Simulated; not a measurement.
# BaYb₂NiO₅, relaxation

input.yaml:

```yaml
crystal:
  lattice:
    - [5.847258, 0.0, 0.0]
    - [0.040977, 3.708678, 0.0]
    - [0.0, 0.0, 20.91545238]
  atoms:
    - { symbol: Ba, position: [0.545954, 0.580738, 0.4063981] }
    - { symbol: Yb, position: [0.619286, 0.077282, 0.55431096], spin: 1.0 }
    - { symbol: Yb, position: [0.087051, 0.570296, 0.51978102], spin: 1.0 }
    - { symbol: Ni, position: [0.082627, 0.095741, 0.41774492], spin: 2.0 }
    - { symbol: O, position: [0.804438, 0.630858, 0.58113053] }
    - { symbol: O, position: [0.349065, 0.546511, 0.59360191] }
    - { symbol: O, position: [0.864337, 0.065244, 0.49048354] }
    - { symbol: O, position: [0.33838, 0.025387, 0.4852067] }
    - { symbol: O, position: [0.087654, 0.543029, 0.40858204] }
kpoints:
  mp_grid: { grid: [3, 5, 1], shift: [0.0, 0.0, 0.0] }
magnetization:
  spin_polarized: true
scf:
  occupations: { method: fermi_dirac }
  lower_state_search: "off"
hamiltonian:
  pseudopotentials: { kind: paw }
  xc: pbe
efield:
  axis: 3
  dipole_correction: true
basis:
  ecutwfc: 420
  fft_grid_basis: typed
relax:
  max_steps: 80
output:
  forces: true
  stress: true
  eigenvalues: true
  bader: false
  populations: true
  elf: true
  write_potential: true
  volumetric_format: npy
  dos:
    e_range: [-12, 8]
    de: 0.05
    projected: { site_lists: { Ba: [Ba], Ni: [Ni], O: [O], Yb: [Yb] } }
    method: { smearing: { sigma: 0.1, scheme: gaussian } }
  write_potential_components: true
  write_density: true
checkpoint:
  read: saved_state
```

Launch command:

```bash
dft run input.yaml --threads 2 --pin off --max-ram 4096MiB --backend cpu --events-out ev --progress --plain --runs-dir out
```

Origin of the cell: a slab in vacuum, so it need not be a known compound.

The smearing width isn't typed, so it takes its default of 0.1 eV.

The saved state is a converged single point of the same cell. Its moments changed on the way.

Output (shortened):

```
SCF iter   1: F=—  HF=-42219.664460 eV  Δρ=6.30e-3  dr2=2.46e-2  dr2_m=3.99e-2  M=3.910 μB ∫|m|=4.199 μB  p=-0.579 e·Å  D=-2.31e-1 V/Å  ΔV_dip=4.83 eV  dr2_dipole=3.93e-5  V_vac-E_F(+/−)=6.99/2.16 eV
SCF iter   2: F=—  HF=-42219.961927 eV  Δρ=4.25e-3  dr2=1.41e-2  dr2_m=1.74e-2  M=3.915 μB ∫|m|=4.209 μB  p=-0.575 e·Å  D=-2.30e-1 V/Å  ΔV_dip=4.80 eV  dr2_dipole=9.56e-4  V_vac-E_F(+/−)=6.97/2.17 eV  κ⁻¹=1.0e0(r=1)
SCF iter   3: F=—  HF=-42220.143357 eV  Δρ=2.69e-3  dr2=5.91e-3  dr2_m=8.08e-3  M=3.917 μB ∫|m|=4.203 μB  p=-0.570 e·Å  D=-2.28e-1 V/Å  ΔV_dip=4.76 eV  dr2_dipole=9.12e-4  V_vac-E_F(+/−)=6.95/2.19 eV  κ⁻¹=2.1e-1(r=2)
SCF iter   4: F=—  HF=-42220.309086 eV  Δρ=7.63e-4  dr2=4.70e-3  dr2_m=7.10e-4  M=3.922 μB ∫|m|=4.140 μB  p=-0.563 e·Å  D=-2.25e-1 V/Å  ΔV_dip=4.70 eV  dr2_dipole=9.52e-4  V_vac-E_F(+/−)=6.92/2.22 eV  defer=5  κ⁻¹=9.0e-3(r=3)
SCF iter   5: F=—  HF=-42220.305209 eV  Δρ=6.59e-4  dr2=3.07e-3  dr2_m=4.33e-4  M=3.923 μB ∫|m|=4.138 μB  p=-0.565 e·Å  D=-2.25e-1 V/Å  ΔV_dip=4.71 eV  dr2_dipole=4.99e-4  V_vac-E_F(+/−)=6.92/2.21 eV  defer=5  κ⁻¹=8.7e-4(r=4)
SCF iter   6: F=—  HF=-42220.305920 eV  Δρ=6.84e-4  dr2=3.85e-3  dr2_m=3.54e-4  M=3.923 μB ∫|m|=4.134 μB  p=-0.564 e·Å  D=-2.25e-1 V/Å  ΔV_dip=4.71 eV  dr2_dipole=4.79e-4  V_vac-E_F(+/−)=6.92/2.21 eV  defer=5  κ⁻¹=8.1e-4(r=5)
[… 37 lines left out …]
SCF iter  44: F=—  HF=-42220.326284 eV  Δρ=3.90e-5  dr2=9.44e-6  dr2_m=1.58e-6  M=3.928 μB ∫|m|=4.130 μB  p=-0.580 e·Å  D=-2.31e-1 V/Å  ΔV_dip=4.84 eV  dr2_dipole=6.59e-7  V_vac-E_F(+/−)=6.90/2.06 eV  defer=25  recentre
SCF iter  45: F=—  HF=-42220.326284 eV  Δρ=4.79e-6  dr2=2.37e-7  dr2_m=3.19e-8  M=3.928 μB ∫|m|=4.130 μB  p=-0.580 e·Å  D=-2.31e-1 V/Å  ΔV_dip=4.84 eV  dr2_dipole=1.45e-9  V_vac-E_F(+/−)=6.91/2.06 eV  defer=25
SCF iter  46: F=-42220.326285 eV  HF=-42220.326285 eV  Δρ=3.81e-6  dr2=9.98e-8  dr2_m=1.42e-8  M=3.928 μB ∫|m|=4.130 μB  p=-0.580 e·Å  D=-2.31e-1 V/Å  ΔV_dip=4.84 eV  dr2_dipole=1.29e-9  V_vac-E_F(+/−)=6.90/2.06 eV
SCF iter  47: F=—  HF=-42220.326285 eV  Δρ=5.85e-6  dr2=1.63e-7  dr2_m=4.12e-8  M=3.928 μB ∫|m|=4.130 μB  p=-0.580 e·Å  D=-2.31e-1 V/Å  ΔV_dip=4.84 eV  dr2_dipole=5.91e-9  V_vac-E_F(+/−)=6.91/2.06 eV
SCF iter  48: F=—  HF=-42220.326285 eV  Δρ=4.30e-6  dr2=1.07e-7  dr2_m=1.87e-8  M=3.928 μB ∫|m|=4.130 μB  p=-0.580 e·Å  D=-2.31e-1 V/Å  ΔV_dip=4.84 eV  dr2_dipole=3.78e-9  V_vac-E_F(+/−)=6.91/2.06 eV
SCF iter  49: F=-42220.326285 eV  HF=-42220.326285 eV  Δρ=2.39e-6  dr2=2.65e-8  dr2_m=6.93e-9  M=3.928 μB ∫|m|=4.130 μB  p=-0.580 e·Å  D=-2.31e-1 V/Å  ΔV_dip=4.84 eV  dr2_dipole=5.52e-13  V_vac-E_F(+/−)=6.91/2.06 eV
relax step   1: F+E_penalty+E_count = -42220.326285 eV  Δ(F+E_penalty+E_count) = +0.000e0 eV  max|allowed force component| = 4.863e0 eV/Å  Δτ_max = 0.0000 Å  (49 SCF iters, accepted)
relax step   2: F+E_penalty+E_count = -42221.926820 eV  Δ(F+E_penalty+E_count) = -1.601e0 eV  max|allowed force component| = 2.427e0 eV/Å  Δτ_max = 0.1919 Å  (26 SCF iters, dr2 threshold 1.00e-4 eV, accepted)
relax step   3: F+E_penalty+E_count = -42222.649715 eV  Δ(F+E_penalty+E_count) = -7.229e-1 eV  max|allowed force component| = 1.216e0 eV/Å  Δτ_max = 0.1953 Å  (21 SCF iters, dr2 threshold 1.00e-4 eV, accepted)
relax step   4: F+E_penalty+E_count = -42222.880905 eV  Δ(F+E_penalty+E_count) = -2.312e-1 eV  max|allowed force component| = 3.940e-1 eV/Å  Δτ_max = 0.2000 Å  (21 SCF iters, dr2 threshold 1.00e-4 eV, accepted)
relax step   5: F+E_penalty+E_count = -42222.992108 eV  Δ(F+E_penalty+E_count) = -1.112e-1 eV  max|allowed force component| = 2.902e-1 eV/Å  Δτ_max = 0.1860 Å  (26 SCF iters, dr2 threshold 1.63e-5 eV, accepted)
relax step   6: F+E_penalty+E_count = -42223.064777 eV  Δ(F+E_penalty+E_count) = -7.267e-2 eV  max|allowed force component| = 4.242e-1 eV/Å  Δτ_max = 0.1982 Å  (26 SCF iters, dr2 threshold 8.85e-6 eV, accepted)
relax step   7: F+E_penalty+E_count = -42223.103708 eV  Δ(F+E_penalty+E_count) = -3.893e-2 eV  max|allowed force component| = 2.972e-1 eV/Å  Δτ_max = 0.1220 Å  (17 SCF iters, dr2 threshold 9.76e-5 eV, accepted)
relax step   8: F+E_penalty+E_count = -42223.125431 eV  Δ(F+E_penalty+E_count) = -2.172e-2 eV  max|allowed force component| = 1.511e-1 eV/Å  Δτ_max = 0.0686 Å  (20 SCF iters, dr2 threshold 4.34e-5 eV, accepted)
relax step   9: F+E_penalty+E_count = -42223.127626 eV  Δ(F+E_penalty+E_count) = -2.194e-3 eV  max|allowed force component| = 2.202e-2 eV/Å  Δτ_max = 0.0139 Å  (29 SCF iters, dr2 threshold 5.89e-6 eV, accepted)
relax step  10: F+E_penalty+E_count = -42223.127779 eV  Δ(F+E_penalty+E_count) = -1.531e-4 eV  max|allowed force component| = 7.298e-3 eV/Å  Δτ_max = 0.0042 Å  (18 SCF iters, accepted)
WARN: The output density's exchange-correlation potential varies sharply where the density is thin. Do not read a vacuum level from v_tot or v_xc, or from such a field of the output density. […]
SCF 10 converged in 18 iterations: F = -42223.127779 eV  dr2 = 5.58e-8
SCF converged after 18 iterations
Magnetization: 3.7125 μB (54.8562 up, 51.1438 down)
Absolute magnetization: 3.8105 μB (∫|ρ↑−ρ↓|, with the PAW one-centre terms)
Spin contamination: 0.0230 ħ² per cell (⟨S²⟩ above its minimum at these occupations)
Per-site moments (μB) at R_I (Å): [(0.000630, 1.075489), (0.684254, 0.908479), (0.660325, 0.876293), (1.296091, 0.783436), (0.158354, 0.876293), (0.122483, 0.888332), (0.145416, 0.838381), (0 […]
Free energy (F): -42223.127779 eV
Harris-Foulkes:  -42223.127779 eV  (|F-HF|=2.94e-8)
Internal energy: -42222.762593 eV  (E = F + TS)
E sigma→0 (E₀):  -42222.945186 eV
Entropy (-TS):   -0.365186 eV (-40.576 meV/atom)
Fermi energy:    0.489394 eV
Dipole field:    D = -0.052612 V/Å  (p = -0.131874 e·Å, saw-weighted, corrected)
Work function:   Φ+ = 4.5915 eV   Φ− = 3.4911 eV
Levels:          The Fermi level and band energies are counted from a zero that moves with the ramp; work functions are not
--- Per-component energies (eV) ---
  E_band       = -1435.817526
  E_kinetic    = 2051.512209
  E_local      = -110009.930176  (includes V_loc(G=0)·N_el)
  E_nonlocal   = 1970.191483
  E_hartree    = 53064.860003
  E_xc         = -960.731095
  E_vxc        = -1138.365771  (∫ρ·V_xc dr)
  E_paw        = -22313.231984  (= ΣΔE_a)
  E_vpaw       = -439.263445  (= ΣTr[D̂ρ^β])
  E_aug_tail   = 0.012545  (compensation charges beyond the density's cutoff)
  E_efield     = 0.003469  (sawtooth field / dipole correction)
  E_vefield    = 0.312394  (∫n·V_field dr)
  E_ewald      = 33974.550952
  E_smearing   = -0.365186  (= −TS)
  Σ components = -42223.127779   (vs F -42223.127779, Δ=0.00e0)
--- Forces (eV/Å), atoms counted from 1 ---
  atom   1  Ba     0.001217    -0.002808     0.001651
  atom   2  Yb    -0.006037     0.001743     0.007233
  atom   3  Yb     0.001314    -0.000924    -0.006492
  atom   4  Ni    -0.000499     0.002402     0.002861
  atom   5  O      0.007297    -0.000665     0.002873
  atom   6  O     -0.005441    -0.001170    -0.001311
  atom   7  O      0.004777     0.000349    -0.006394
  atom   8  O     -0.001685     0.001823     0.002002
  atom   9  O     -0.000947    -0.000740    -0.002424
  max |Σ_I F_I| component: 1.08e-5 eV/Å
--- Stress (GPa, compression-positive) ---
        0.650605      -0.132538      -0.000123
       -0.132539      -2.282540      -0.000146
       -0.000123      -0.000149       0.003855
  P = ⅓ Tr σ = -0.5427 GPa (-5.427 kbar)
--- Relaxed structure (10 steps of the walk, 10 accepted, 0 SCFs on fresh bases) ---
  F+E_penalty+E_count = -42223.127779 eV   max|allowed force component| = 7.298e-3 eV/Å
  atoms:
    - { symbol: Ba, position: [0.560522, 0.570994, 0.429620] }
    - { symbol: Yb, position: [0.658775, 0.071090, 0.583574] }
    - { symbol: Yb, position: [0.104334, 0.571054, 0.521936] }
    - { symbol: Ni, position: [0.024483, 0.070195, 0.409707] }
    - { symbol: O, position: [0.878836, 0.567596, 0.601564] }
    - { symbol: O, position: [0.441863, 0.573138, 0.563124] }
    - { symbol: O, position: [0.821828, 0.068031, 0.488652] }
    - { symbol: O, position: [0.277624, 0.072161, 0.468882] }
    - { symbol: O, position: [0.010527, 0.570826, 0.390181] }
--- Löwdin populations: 9 sites ---
  site symbol       q [e]    m [muB]
     0     Ba      8.0548    -0.0012
     1     Yb     23.0911     0.6339
     2     Yb     23.3900     0.6130
     3     Ni     16.9356     1.3343
     4      O      6.5727     0.2103
     5      O      6.6275     0.1606
     6      O      6.8202     0.1900
     7      O      6.8588     0.2366
     8      O      6.9461     0.3149
  spilling = 0.006635 (of n_electrons = 106.000000)
```

Before:

Space group P1 (No. 1); the run's cell has a = 5.847 Å, b = 3.709 Å, c = 20.915 Å, α = 90.00°, β = 90.00°, γ = 89.37°. Shortest distances: Ni–O 1.67 Å, O–Yb 1.96 Å, O–O 2.52 Å, Ba–O 2.62 Å, Ni–Yb 2.77 Å, Ba–Ni 3.28 Å.

After:

Space group P1 (No. 1); the run's cell has a = 5.847 Å, b = 3.709 Å, c = 20.915 Å, α = 90.00°, β = 90.00°, γ = 89.37°. Shortest distances: Ni–O 1.90 Å, O–Yb 2.12 Å, Ba–O 2.61 Å, O–O 2.68 Å, Ni–Yb 3.02 Å, Ba–Yb 3.29 Å.

```yaml
Free_energy_lowered_by: 311.3 meV/atom
Final_pressure: -0.54 GPa
Relaxation_steps_listed: 10
Site_moments_at_the_end_small_spheres_which_read_low: Yb2 +0.7, Yb3 +0.7, Ni4 +1.3 μB
Total_moment: 3.71 μB
```

Caveats: f shells without a U or exact exchange are poorly placed; no spin-orbit coupling, though heavy elements are present; stress and pressure are means over slab and vacuum; the SCF threshold is looser than advised for a stress; the exchange-correlation potential is rough where the density is thin; the k mesh is coarse if the cell is a metal; the magnetic state was chosen at the start cell and may not be the lowest after relaxing.

It ran for 770 s of wall time on 2 CPU thread(s) of a shared host, from a saved density.
